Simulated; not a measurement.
# LaCu2Ge2: the cost of one run

Computed with an electronic-structure code (reference: DFT r2SCAN, plane waves, PAW, scalar-relativistic, no spin polarisation, unless a step's input says otherwise).

**1. Starting point**

It takes space group I4/mmm (No. 139, tetragonal). Conventional cell: a = 4.225 Å, b = 4.225 Å, c = 10.548 Å, α = 90.00°, β = 90.00°, γ = 90.00°. Around Ge (site symmetry 4mm) lie 1 Ge at 2.49 Å and 4 Cu at 2.53 Å. La (site symmetry 4/mmm) is surrounded by 8 Ge at 3.24 Å and 8 Cu at 3.38 Å. Cu (site symmetry -4m2) has 4 Ge at 2.53 Å as nearest neighbours.

Structure file:

```
CELL_PARAMETERS angstrom
0.00000 4.22500 0.00000
4.22500 0.00000 0.00000
2.11250 2.11250 -5.27408
ATOMIC_POSITIONS crystal
Ge 0.38200 0.38200 0.23600
Ge 0.61800 0.61800 0.76400
La 0.00000 0.00000 0.00000
Cu 0.75000 0.25000 0.50000
Cu 0.25000 0.75000 0.50000
```

**2. Reference**

File input.yaml:

```yaml
crystal:
  lattice:
    - [0.0, 4.224999, 0.0]
    - [4.224999, 0.0, 0.0]
    - [2.1125, 2.1125, -5.274085]
  atoms:
    - { symbol: Ge, position: [0.382, 0.382, 0.236] }
    - { symbol: Ge, position: [0.618, 0.618, 0.764] }
    - { symbol: La, position: [0.0, 0.0, 0.0] }
    - { symbol: Cu, position: [0.75, 0.25, 0.5] }
    - { symbol: Cu, position: [0.25, 0.75, 0.5] }
  symmetry: { tolerance: 0.0003 }
kpoints:
  mp_grid: { grid: [5, 5, 5], shift: [0, 0, 0] }
magnetization:
  spin_polarized: false
scf:
  occupations: { method: gaussian, width: 0.2189 }
hamiltonian:
  pseudopotentials: { kind: paw }
  xc: r2scan
basis:
  ecutwfc: 500
output:
  forces: true
  stress: true
  eigenvalues: true
relax:
  max_steps: 40
  cell: {}
```

Command:

```
dft run input.yaml --threads 1 --pin off --max-ram 2560MiB --backend cpu --events-out ev --progress --plain --runs-dir out
```

Q: Estimate wall time and peak memory on 1 thread of Arm Neoverse V1, shared host.

About 72 s, with a peak of 0.64 GiB.
